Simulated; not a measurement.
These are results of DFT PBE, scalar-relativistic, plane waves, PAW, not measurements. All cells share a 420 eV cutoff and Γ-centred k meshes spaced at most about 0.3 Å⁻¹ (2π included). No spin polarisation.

All energies are static (0 K, no zero-point motion).

Two relaxed structures of Y3AlN4:

A. Space group Fmm2 (No. 42), orthorhombic, a = 6.959 Å, b = 9.130 Å, c = 6.984 Å. Around Y on a site of symmetry 2 lie 4 N at 2.31–2.39 Å, 2 N at 2.55 Å and 2 Al at 3.21 Å; around Y on a site of symmetry mm2 lie 4 N at 2.37–2.44 Å, 2 N at 2.61 Å and 1 Al at 3.17 Å; around Al lie 2 N at 1.92 Å, 2 N at 2.17 Å, 2 N at 3.07 Å and 5 Y at 3.17–3.21 Å; N on its first site is surrounded by 1 Al at 1.92 Å, 3 Y at 2.31–2.37 Å and 1 Y at 2.61 Å; N on its second site is surrounded by 1 Al at 2.17 Å and 5 Y at 2.39–2.55 Å.

B. Space group Pmmm (No. 47), orthorhombic, a = 3.338 Å, b = 4.824 Å, c = 6.670 Å. Around Y on a site of symmetry mm2 lie 6 N at 2.31–2.41 Å, 8 Y at 3.21–3.46 Å and 4 Al at 3.34 Å; Y on a site of symmetry mmm is surrounded by 6 N at 2.41–2.48 Å, 2 Al at 3.34 Å and 10 Y at 3.34–3.41 Å; around Al lie 4 N at 2.25 Å, 2 N at 2.41 Å, 10 Y at 3.34 Å and 2 Al at 3.34 Å; N on a site of symmetry mmm has 6 Y at 2.41 Å; N on a site of symmetry mm2 is surrounded by 2 Al at 2.25 Å and 4 Y at 2.41–2.48 Å; 1 more site not described.

Problem. Which is lower in energy, and by how much?

Solution. A is lower, by 44 meV/atom. A has Y and Al ordered on rock salt sites, space group Fmm2 (No. 42), 13.9 Å³/atom and a gap of 0.98 eV on its mesh; B has Y and Al ordered on rock salt sites, space group Pmmm (No. 47), 13.4 Å³/atom and a gap of 0.43 eV. Counting N atoms around Al and Y (those within 1.25 times the shortest such distance or 1.15 times the sum of covalent radii, 1.27 where that leaves under three; a plus sign parts nearer from farther groups), A has Y 6, Al 2+2 and B has Y 6, Al 6. The lower one is the more open, so pressure narrows the difference. Origin: A, invented, then shaken at random and relaxed again; B, invented. Shaken at random and relaxed again, B falls into a cell with Y and Al ordered on rock salt sites, space group Pm (No. 6), 50 meV/atom lower and the lowest form computed, so it is a saddle point or a shallow minimum.

Kohn–Sham gaps at this level usually fall short of measured ones. Cells without such a test can be saddle points. Some types were kept out of the candidates beforehand, so the set may lack a known form.
